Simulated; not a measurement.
**Relaxing BaRhO3**

Computed with an electronic-structure code, DFT PBE, scalar-relativistic, plane waves, PAW. Cutoff 420 eV, Γ-centred k mesh, Gaussian smearing, collinear spin, first started from parallel moments.

A relaxed cell is given with its space group left out.

```yaml
crystal:
  lattice:
    - [4.45226, 0.00000, 0.00000]
    - [-2.22613, 3.85577, 0.00000]
    - [0.00000, 0.00000, 9.42149]
  atoms:
    - { symbol: Ba, position: [0.00000, 0.00000, 0.50000] }
    - { symbol: Ba, position: [0.00000, 0.00000, 0.00000] }
    - { symbol: Rh, position: [0.33333, 0.66667, 0.75000] }
    - { symbol: Rh, position: [0.66667, 0.33333, 0.25000] }
    - { symbol: O, position: [0.16840, 0.33679, 0.25000] }
    - { symbol: O, position: [0.83160, 0.16840, 0.75000] }
    - { symbol: O, position: [0.83160, 0.66321, 0.75000] }
    - { symbol: O, position: [0.16840, 0.83160, 0.25000] }
    - { symbol: O, position: [0.66321, 0.83160, 0.25000] }
    - { symbol: O, position: [0.33679, 0.16840, 0.75000] }
```

Energies over the elements count from the elements' standard structures at the same level (O₂ as a molecule), with no empirical corrections.

Q: What space group does it have?

A: P6_3/mmc (No. 194). Conventional cell: a = 4.452 Å, c = 9.421 Å. Around Ba lie 6 O at 2.69 Å; Rh has 6 O at 2.23 Å; around O lie 4 O at 2.20–2.25 Å, 2 Rh at 2.23 Å and 2 Ba at 2.69 Å.

Q: How far does it lie from the elements in energy?

A: -0.38 eV/atom.

Q: Is it a metal?

A: Yes, bands cross the Fermi level on the 12×12×4 mesh.

Q: What net moment does it keep?

A: 0.20 μB per atom, with site moments up to 0.34 μB.

The final run used a 12×12×4 mesh on its 10-atom cell and 0.10 eV smearing. For metals, differences of a few meV/atom aren't resolved. The cell came from a trial start, so BaRhO3 may not exist in this structure.

Cost: 4 runs of about 33 core-minutes in all, on Arm Neoverse V1 (shared hosts).